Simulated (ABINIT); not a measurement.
Crystal: ZrAs.

```
CELL_PARAMETERS angstrom
3.95900 0.00000 0.00000
-1.97950 3.42860 0.00000
0.00000 0.00000 6.46330
ATOMIC_POSITIONS crystal
Zr 0.33333 0.66667 0.00000
Zr 0.66667 0.33333 0.50000
As 0.33333 0.66667 0.38500
As 0.66667 0.33333 0.88500
```

The cell was built by a generator and needn't be a form met in nature.

Base run:

| Quantity | Value |
| --- | --- |
| Program | ABINIT 10.8.3 (patched build) |
| Functional | RPBE |
| Potentials or basis | unnamed-code NC PBE |
| Cutoff | 1088 eV |
| k mesh | 6 × 6 × 3 |
| Occupations | fermi-dirac, width 0.05 eV |
| Spin | no spin polarisation |

Its results: band gap on the k mesh none (metal or under the smearing width); pressure 30.9 GPa; largest force 0.864 eV/Å.

The run is repeated on the same cell with these changes: functional from RPBE to PBEsol; potentials or basis from unnamed-code NC PBE to JTH PAW PBE v2.0 sp; cutoff from 1088 eV to 435 eV; valence electrons from 54 to 34. What comes out?

Band gap on the k mesh none (metal or under the smearing width); pressure 24.6 GPa; largest force 0.838 eV/Å.

Caveats: the potentials were made for another functional, which shifts forces and pressure; the pressure on the cell as given is tens of GPa (some runs); so large a pressure means that the cell lies far from this level's equilibrium, or that cutoff or potentials fall short (some runs); this set keeps more shells in the core, which shifts pressures and gaps (some runs).

Not every run made on this cell is shown here.

Wall times with 4 atoms in the input: PBEsol single point, 28 s; RPBE single point, 2.7 min. They ran on one thread of Arm Neoverse V1. Launch command: `abinit run.abi > log 2>&1`. Each time covers all that its run computed. The hosts were shared, so the times are rough.
